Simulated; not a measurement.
# Co started on a Ba site in cubic perovskite BaTiO3, 40 atoms, charge 0

All numbers come from an electronic-structure code (PAW, plane waves, no spin–orbit coupling) at the single k point (¼, ¼, ¼) without its symmetry partners. The atoms were relaxed with PBEsol in a fixed cell; other functionals are single points on those atoms unless said otherwise. The valence top and gap of the host come from its small cell on a dense mesh, with the band extrema sought between the mesh points, lined up by the mean potential, PBEsol gap 1.81 eV, r²SCAN gap 2.22 eV.

Cell: a = 7.940 Å, b = 7.940 Å, c = 7.940 Å, α = 90.00°, β = 90.00°, γ = 90.00°.

Nearest atoms after relaxation, from the placed atom (for vacancies from the middle of the vacant sites): O at 2.01 Å, O at 2.01 Å, O at 2.03 Å, O at 2.03 Å, Ti at 2.88 Å, Ti at 2.97 Å, Ti at 2.97 Å, Ba at 3.01 Å.

Chemical potentials μ are those of reference phases of the elements at zero temperature by the same functional (the usual solids, diamond for C, grey Sn, and the molecules H2, N2, O2, F2, Cl2, Br2 and S8).

| functional | E(defect) − E(host) − Σ nμ + q·E_VBM (eV) | monopole (eV) | alignment (eV) | formation energy at E_F = VBM (eV) | moment (μB) | wall time, shared host |
| --- | --- | --- | --- | --- | --- | --- |
| PBEsol | 6.88 | 0.00 | 0.00 | 6.88 | 3.0 | 100 s on NVIDIA H100 (relaxation) |
| r²SCAN | 6.07 | 0.00 | 0.00 | 6.07 | 3.0 | 2.1 min on 2 threads of EPYC 7R13 |

r²SCAN one-electron levels near the gap (the ten most localised at most), from the host's valence top:

| level (eV) | spin | filling | atoms sharing it | element of the atom with most weight |
| --- | --- | --- | --- | --- |
| -0.24 | up | 1.00 | 20.8 | spread |
| -0.20 | up | 1.00 | 10.7 | O |
| -0.20 | down | 1.00 | 10.9 | O |
| 0.26 | down | 1.00 | 2.3 | Co |
| 0.57 | up | 1.00 | 4.6 | Co |
| 0.67 | down | 1.00 | 1.5 | Co |

All elements are taken at their own reference at once; growth conditions shift these energies, within the limits that competing phases set.

The ideal cubic host may itself distort, and that gain is in these energies.

One k point and a cell of this size can leave errors of several tenths of an eV in such numbers.
